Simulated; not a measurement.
A relaxation computed with an electronic-structure code, from input to last step.

```yaml
crystal:
  lattice:
    - [4.522342273, 0.0, 0.0]
    - [0.0, 4.522342273, 0.0]
    - [0.0, 0.0, 4.522342273]
  atoms:
    - { symbol: Co, position: [0.0, 0.5, 0.25], spin: 1.11 }
    - { symbol: Co, position: [0.0, 0.5, 0.75], spin: 1.11 }
    - { symbol: Co, position: [0.25, 0.0, 0.5], spin: 1.11 }
    - { symbol: Co, position: [0.75, 0.0, 0.5], spin: 1.11 }
    - { symbol: Co, position: [0.5, 0.75, 0.0], spin: 1.11 }
    - { symbol: Co, position: [0.5, 0.25, 0.0], spin: 1.11 }
    - { symbol: W, position: [0.0, 0.0, 0.0], spin: -0.16 }
    - { symbol: W, position: [0.5, 0.5, 0.5], spin: -0.16 }
basis:
  ecutwfc: 420
kpoints:
  mp_grid: { grid: [4, 4, 4] }
hamiltonian:
  xc: pbe
scf:
  occupations: { method: gaussian, width: 0.1 }
  lower_state_search: "off"
output:
  forces: true
  stress: true
  eigenvalues: true
  populations: true
magnetization:
  spin_polarized: true
relax:
  adjacent_minimum: "off"
  f_tol: 0.04
  max_steps: 70
  cell: { stress_tol: 0.4 }
```

```bash
dft run input.yaml --threads 1 --pin off --max-ram 2560MiB --backend cpu --events-out ev --progress --plain --runs-dir out
```

These are results of an electronic-structure code, DFT PBE, scalar-relativistic, plane waves, PAW, not measurements.

Of 4 frames 4 are shown, positions in Å and forces in eV/Å; the SCF threshold varies from step to step. Steps run on the plane waves of an earlier cell, with a Pulay correction in the pressure. The basis is chosen afresh for the last frame, the zero of the energies, and at times for earlier ones too; energy and pressure step there, also at an unchanged geometry.

```xyz
8
Lattice="4.5223 0.0000 0.0000 0.0000 4.5223 0.0000 0.0000 0.0000 4.5223" Properties=species:S:1:pos:R:3:forces:R:3 pbc="T T T" step=1 free_energy_over_end_meV_per_atom=21.09 pressure_GPa=12.95
Co    0.0000    2.2612    1.1306    0.0000    0.0000    0.0000
Co    0.0000    2.2612    3.3918    0.0000    0.0000    0.0000
Co    1.1306    0.0000    2.2612    0.0000    0.0000    0.0000
Co    3.3918    0.0000    2.2612    0.0000    0.0000    0.0000
Co    2.2612    3.3918    0.0000    0.0000    0.0000    0.0000
Co    2.2612    1.1306    0.0000    0.0000    0.0000    0.0000
W     0.0000    0.0000    0.0000    0.0000    0.0000    0.0000
W     2.2612    2.2612    2.2612    0.0000    0.0000    0.0000
8
Lattice="4.5860 0.0000 0.0000 0.0000 4.5860 0.0000 0.0000 0.0000 4.5860" Properties=species:S:1:pos:R:3:forces:R:3 pbc="T T T" step=2 free_energy_over_end_meV_per_atom=0.72 pressure_GPa=0.96
Co    0.0000    2.2930    1.1465    0.0000    0.0000    0.0000
Co    0.0000    2.2930    3.4395    0.0000    0.0000    0.0000
Co    1.1465    0.0000    2.2930    0.0000    0.0000    0.0000
Co    3.4395    0.0000    2.2930    0.0000    0.0000    0.0000
Co    2.2930    3.4395    0.0000    0.0000    0.0000    0.0000
Co    2.2930    1.1465    0.0000    0.0000    0.0000    0.0000
W     0.0000    0.0000    0.0000    0.0000    0.0000    0.0000
W     2.2930    2.2930    2.2930    0.0000    0.0000    0.0000
8
Lattice="4.5913 0.0000 0.0000 0.0000 4.5913 0.0000 0.0000 0.0000 4.5913" Properties=species:S:1:pos:R:3:forces:R:3 pbc="T T T" step=3 free_energy_over_end_meV_per_atom=0.63 pressure_GPa=0.07
Co    0.0000    2.2957    1.1478    0.0000    0.0000    0.0000
Co    0.0000    2.2957    3.4435    0.0000    0.0000    0.0000
Co    1.1478    0.0000    2.2957    0.0000    0.0000    0.0000
Co    3.4435    0.0000    2.2957    0.0000    0.0000    0.0000
Co    2.2957    3.4435    0.0000    0.0000    0.0000    0.0000
Co    2.2957    1.1478    0.0000    0.0000    0.0000    0.0000
W     0.0000    0.0000    0.0000    0.0000    0.0000    0.0000
W     2.2957    2.2957    2.2957    0.0000    0.0000    0.0000
8
Lattice="4.5913 0.0000 0.0000 0.0000 4.5913 0.0000 0.0000 0.0000 4.5913" Properties=species:S:1:pos:R:3:forces:R:3 pbc="T T T" step=4 free_energy_over_end_meV_per_atom=0.00 pressure_GPa=0.15
Co    0.0000    2.2957    1.1478    0.0000    0.0000    0.0000
Co    0.0000    2.2957    3.4435    0.0000    0.0000    0.0000
Co    1.1478    0.0000    2.2957    0.0000    0.0000    0.0000
Co    3.4435    0.0000    2.2957    0.0000    0.0000    0.0000
Co    2.2957    3.4435    0.0000    0.0000    0.0000    0.0000
Co    2.2957    1.1478    0.0000    0.0000    0.0000    0.0000
W     0.0000    0.0000    0.0000    0.0000    0.0000    0.0000
W     2.2957    2.2957    2.2957    0.0000    0.0000    0.0000
```

The start puts this composition into another compound's structure type, which needn't suit it. At the end the space group is Pm-3n (tolerance 0.05 Å).

Time: 33 s on 1 thread of Intel(R) Xeon(R) 6975P-C (Granite Rapids), with other jobs on the host, peak memory 0.54 GiB.

The k mesh is coarse. Spin-orbit coupling is left out, which matters for the bands of heavy elements.